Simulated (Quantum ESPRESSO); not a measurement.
The system is CrN.

```xyz
4
Lattice="0.0000 2.6065 2.6065 2.6065 0.0000 2.6065 2.6065 2.6065 0.0000" Properties=species:S:1:pos:R:3 pbc="T T T"
Cr    0.0000    0.0000    0.0000
N     1.3032    1.3032    1.3032
Cr    2.6065    2.6065    2.6065
N     3.9097    3.9097    3.9097
```

The cell comes from a database or a generator and needn't be the stable form of this composition.

Program: Quantum ESPRESSO 7.5. Alike in all runs: task single point; potentials or basis PseudoDojo 0.4.1 SR LDA stringent; spin collinear, antiferromagnetic start; Cr d U = 3 eV; cell as given; k mesh 4 × 4 × 4; cutoff (eV) 1633; smearing gaussian 0.05 eV; the mesh is coarse, so values aren't converged.

Q: Order these runs on this cell by their pressure, lowest first.
A. level PBEsol+U
B. level RPBE+U
C. level PW91+U
D. level LDA+U; form of the LDA correlation PW92
E. level revPBE+U

A: D (-10.3 GPa), A (0.4 GPa), C (11.8 GPa), E (16.7 GPa), B (18.4 GPa).

Caveats: all runs use coarse meshes; the potentials were made for another functional, which shifts forces and pressure (some runs).

Runs at the PBE level aren't shown here.

Wall times with 4 atoms in the input: LDA+U single point, 27 s; RPBE+U single point, 29 s; PBEsol+U single point, 29 s; PW91+U single point, 30 s; revPBE+U single point, 30 s. They ran on 2 MPI ranks of Arm Neoverse V2. Each time covers all that its run computed. The hosts were shared with other jobs, which can slow a run.
